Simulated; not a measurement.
## LaFeO₃: settings compared

input.yaml:

```yaml
crystal:
  lattice:
    - [4.04740374, 0.0, 0.0]
    - [0.0, 4.04740374, 0.0]
    - [0.0, 0.0, 4.04740374]
  atoms:
    - { symbol: Fe, position: [0.0, 0.0, 0.0], spin: 3.9 }
    - { symbol: O, position: [0.5, 0.0, 0.0] }
    - { symbol: O, position: [0.0, 0.5, 0.0] }
    - { symbol: O, position: [0.0, 0.0, 0.5] }
    - { symbol: La, position: [0.5, 0.5, 0.5] }
kpoints:
  mp_grid: { grid: [5, 5, 5], shift: [0, 0, 0] }
magnetization:
  spin_polarized: true
scf:
  occupations: { method: gaussian, width: 0.077 }
hamiltonian:
  pseudopotentials: { kind: paw }
  xc: pbe
  hubbard:
    projectors: all-electron-ortho-atomic
    sites: [{ species: Fe, l: d, u_eff: 3.12 }]
basis:
  ecutwfc: 420
output:
  forces: true
  stress: true
  eigenvalues: true
relax:
  max_steps: 40
  cell: {}
```

The command:

```bash
dft run input.yaml --threads 1 --pin off --max-ram 2560MiB --backend cpu --events-out ev --progress --plain --runs-dir out
```

Origin of the cell: a known structure type with other elements, at an estimated volume, so it need not be a known compound.

Output of this run (shortened):

```
Fe: projections on atomic orbitals take those of the free atom [Ne] 3s2 3p6 3d6 4s2, of charge +0.00 (hamiltonian.pseudopotentials.projection_atoms); the dataset's partial waves leave at most […]
O: projections on atomic orbitals take those of the free atom [He] 2s2 2p4, of charge +0.00 (hamiltonian.pseudopotentials.projection_atoms); the dataset's partial waves leave at most 1.9e-8 o […]
La: projections on atomic orbitals take those of the free atom [Kr 4d10] 4f0 5s2 5p6 5d1 6s2, of charge +0.00 (hamiltonian.pseudopotentials.projection_atoms); the dataset's partial waves leav […]
Pseudopotentials: kind: paw
Pseudopotential: Fe, paw, valence charge 16, recommended cutoff 420 eV (normal), Fe.paw
Pseudopotential: O, paw, valence charge 6, recommended cutoff 420 eV (normal), O.paw
Pseudopotential: La, paw, valence charge 11, recommended cutoff 420 eV (normal), La.paw
Functional definition: PBE
  exchange = pbe_x(kappa = kappa, mu = beta*pi^2/3)
  correlation = pbe_c(beta = beta)
Crystal: 5 atoms, lattice volume = 66.302 Å³
Basis set: ecut = 420 eV, 1309 PW (Γ), exchange–correlation on 60×60×60 points (8 copies of the dense FFT grid, shifted against one another)
[… 12 lines left out …]
Initial density: superposition of atomic densities (chi_scale 0.1, normalization cell, long waves kept (reshape's long-wave potential 0.00 eV rms))
Starting moments: Σ|m| = 3.9 μB on 1 of 5 sites
Functional: x = pbe(κ = 0.804, μ = 0.219515), c = pbe(β = 0.066725)
SCF iter   1: F=—  HF=-12435.236753 eV  Δρ=4.40e-2  dr2=2.94e0  dr2_m=2.30e-1  M=4.168 μB ∫|m|=4.168 μB
SCF iter   2: F=—  HF=-12434.907127 eV  Δρ=3.38e-2  dr2=4.63e-1  dr2_m=3.97e-1  M=4.655 μB ∫|m|=4.660 μB  defer=21
SCF iter   3: F=—  HF=-12434.960659 eV  Δρ=1.37e-2  dr2=3.25e-1  dr2_m=1.34e-2  M=4.764 μB ∫|m|=4.770 μB  defer=21
SCF iter   4: F=—  HF=-12435.099580 eV  Δρ=1.29e-2  dr2=1.53e-1  dr2_m=9.27e-3  M=4.751 μB ∫|m|=4.757 μB  defer=24
SCF iter   5: F=—  HF=-12435.128538 eV  Δρ=6.62e-3  dr2=4.07e-2  dr2_m=1.09e-2  M=4.868 μB ∫|m|=4.874 μB  defer=26
[… 7 lines left out …]
SCF iter  13: F=—  HF=-12435.205264 eV  Δρ=1.13e-4  dr2=5.89e-6  dr2_m=3.26e-6  M=4.999 μB ∫|m|=5.011 μB  defer=34
SCF iter  14: F=—  HF=-12435.205264 eV  Δρ=2.85e-5  dr2=2.60e-7  dr2_m=3.23e-7  M=4.999 μB ∫|m|=5.011 μB  defer=34
SCF iter  15: F=-12435.205265 eV  HF=-12435.205265 eV  Δρ=3.23e-6  dr2=1.02e-8  dr2_m=2.03e-9  M=4.999 μB ∫|m|=5.011 μB
SCF iter  16: F=-12435.205265 eV  HF=-12435.205265 eV  Δρ=1.44e-6  dr2=2.51e-9  dr2_m=3.86e-10  M=4.999 μB ∫|m|=5.011 μB
SCF iter  17: F=-12435.205265 eV  HF=-12435.205265 eV  Δρ=3.04e-7  dr2=1.36e-10  dr2_m=1.31e-11  M=4.999 μB ∫|m|=5.011 μB
relax step   1: F+E_penalty+E_count = -12435.205265 eV  Δ(F+E_penalty+E_count) = +0.000e0 eV  max|allowed force component| = 0.0 eV/Å  Δτ_max = 0.0000 Å  P = -9.258 GPa  Ω = 66.302 Å³  (17 SC […]
relax step   2: F+E_penalty+E_count = -12435.346647 eV  Δ(F+E_penalty+E_count) = -1.414e-1 eV  max|allowed force component| = 0.0 eV/Å  Δτ_max = 0.0000 Å  P = -0.850 GPa  Ω = 62.196 Å³  energ […]
relax step   3: F+E_penalty+E_count = -12435.348962 eV  Δ(F+E_penalty+E_count) = -2.314e-3 eV  max|allowed force component| = 0.0 eV/Å  Δτ_max = 0.0000 Å  P = +0.132 GPa  Ω = 61.809 Å³  energ […]
relax step   4: F+E_penalty+E_count = -12435.348791 eV  Δ(F+E_penalty+E_count) = +1.708e-4 eV  max|allowed force component| = 0.0 eV/Å  Δτ_max = 0.0000 Å  P = -0.005 GPa  Ω = 61.861 Å³  energ […]
relax step   5: F+E_penalty+E_count = -12435.337502 eV  Δ(F+E_penalty+E_count) = +1.129e-2 eV  max|allowed force component| = 0.0 eV/Å  Δτ_max = 0.0000 Å  P = -0.310 GPa  Ω = 61.861 Å³  stress off target by 3.10e-1 GPa […]
relax step   6: F+E_penalty+E_count = -12435.338056 eV  Δ(F+E_penalty+E_count) = -5.539e-4 eV  max|allowed force component| = 0.0 eV/Å  Δτ_max = 0.0000 Å  P = +0.005 GPa  Ω = 61.744 Å³  energ […]
relax step   7: F+E_penalty+E_count = -12435.337421 eV  Δ(F+E_penalty+E_count) = +6.356e-4 eV  max|allowed force component| = 0.0 eV/Å  Δτ_max = 0.0000 Å  P = -0.001 GPa  Ω = 61.744 Å³  stress off target by 1.45e-3 GPa […]
SCF 1 converged in 19 iterations: F = -12435.337421 eV  dr2 = 6.21e-9
a single-point calculation of the run's input, under the relaxation's own `scf.mixing.negative_modes` where the relaxation goes by `scf.lower_state_search: light` itself or types `scf.max_ite […]
SCF converged after 6 iterations
Magnetization: 4.7644 μB (24.8822 up, 20.1178 down)
Absolute magnetization: 4.7808 μB (∫|ρ↑−ρ↓|, with the PAW one-centre terms)
Spin contamination: 0.0270 ħ² per cell (⟨S²⟩ above its minimum at these occupations)
Per-site moments (μB) at R_I (Å): [(3.799335, 0.815188), (0.186541, 0.815188), (0.186541, 0.815188), (0.186541, 0.815188), (0.000241, 1.152850)]
Free energy (F): -12435.337421 eV
Harris-Foulkes:  -12435.337421 eV  (|F-HF|=7.28e-12)
Internal energy: -12435.329688 eV  (E = F + TS)
E sigma→0 (E₀):  -12435.333555 eV
Entropy (-TS):   -0.007733 eV (-1.547 meV/atom)
Fermi energy:    13.452721 eV
--- Per-component energies (eV) ---
  E_band       = -288.202398
  E_kinetic    = 1050.963226
  E_local      = -4145.924593  (includes V_loc(G=0)·N_el)
  E_nonlocal   = 465.639049
  E_hartree    = 1696.859693
  E_xc         = -476.303027
  E_vxc        = -578.817706  (∫ρ·V_xc dr)
  E_hubbard    = 1.257244  (on-site DFT+U / exact-exchange correction)
  E_vhub       = -6.662718  (the Hubbard potential's part of the band-sum identity)
  E_paw        = -7256.837248  (= ΣΔE_a)
  E_vpaw       = -467.126794  (= ΣTr[D̂ρ^β])
  E_aug_tail   = 0.008039  (compensation charges beyond the density's cutoff)
  E_ewald      = -3770.992072
  E_smearing   = -0.007733  (= −TS)
  Σ components = -12435.337421   (vs F -12435.337421, Δ=0.00e0)
--- Forces (eV/Å), atoms counted from 1 ---
  atom   1  Fe    -0.000000    -0.000000     0.000000
  atom   2  O      0.000000     0.000000    -0.000000
  atom   3  O      0.000000     0.000000    -0.000000
  atom   4  O     -0.000000     0.000000    -0.000000
  atom   5  La    -0.000000    -0.000000    -0.000000
  max |Σ_I F_I| component: 0.0 eV/Å
--- Stress (GPa, compression-positive) ---
       -0.001455       0.000000      -0.000000
        0.000000      -0.001455       0.000000
       -0.000000       0.000000      -0.001455
  P = ⅓ Tr σ = -0.0015 GPa (-0.015 kbar)
--- Relaxed structure (5 steps of the walk, 5 accepted, 2 SCFs on fresh bases) ---
  F+E_penalty+E_count = -12435.337421 eV   max|allowed force component| = 0.0 eV/Å   (the final SCF, on the basis selected at the relaxed cell)
  cell:  # Å, volume = 61.7436 Å³
    - [3.952428, 0.0, 0.0]
    - [0.0, 3.952428, 0.0]
    - [0.0, 0.0, 3.952428]
  atoms:
    - { symbol: Fe, position: [0.0, 0.0, 0.0] }
    - { symbol: O, position: [0.500000, 0.0, 0.0] }
    - { symbol: O, position: [0.0, 0.5, 0.0] }
    - { symbol: O, position: [0.0, 0.0, 0.5] }
    - { symbol: La, position: [0.500000, 0.5, 0.5] }
```

The same input was run again with these changes:

1. `hamiltonian.dispersion` default → d3bjatm
2. `scf.n_extra_bands` default → 4; `scf.occupations.method` gaussian → methfessel_paxton; `scf.occupations.width` 0.077 → 0.3
3. `hamiltonian.hubbard` { projectors: all-electron-ortho-atomic, sites: [{ species: Fe, l: d, u_eff: 3.12 }] } → { sites: [{ species: La, l: f, u_eff: 1.0 }], double_counting: fll }
4. `kpoints.mp_grid.grid` [5, 5, 5] → [5, 4, 6]; `scf.max_iter` default → 50

```json
{"run": "base", "end": "converged", "SCF iterations": "75", "volume (Å³/atom)": "12.35", "max force component (eV/Å)": "0.000", "moment (μB)": "4.76", "ΔE(σ→0) (meV/atom)": "0"}
{"run": "1", "end": "converged", "SCF iterations": "76", "volume (Å³/atom)": "12.16", "max force component (eV/Å)": "0.000", "moment (μB)": "4.76", "ΔE(σ→0) (meV/atom)": "–"}
{"run": "2", "end": "converged", "SCF iterations": "72", "volume (Å³/atom)": "12.37", "max force component (eV/Å)": "0.000", "moment (μB)": "4.83", "ΔE(σ→0) (meV/atom)": "-1.05"}
{"run": "3", "end": "converged", "SCF iterations": "93", "volume (Å³/atom)": "11.57", "max force component (eV/Å)": "0.000", "moment (μB)": "3.00", "ΔE(σ→0) (meV/atom)": "–"}
{"run": "4", "end": "converged", "SCF iterations": "112", "volume (Å³/atom)": "12.28", "max force component (eV/Å)": "0.000", "moment (μB)": "4.62", "ΔE(σ→0) (meV/atom)": "-5.79"}
```

Energies are compared only where functional, datasets, charge and starting cell are the same.

Not properties of the system: run 4 (a mesh that breaks the symmetry).

Caveats of the base run: no spin-orbit coupling, though heavy elements are present; one start, so the magnetic state may not be the lowest; the end state was compared with a single point and may differ; the k mesh is coarse if the cell is a metal; the relaxation held the start's symmetry, so the end may be a saddle point.

Run 2: wide smearing.
Run 4: the k mesh keeps only part of the crystal's symmetry.

Time of the base run: 14 s on 1 thread of AMD EPYC 9R45 96-Core Processor (Zen 5), on a shared host, peak memory 0.46 GiB, from the program's own first density.
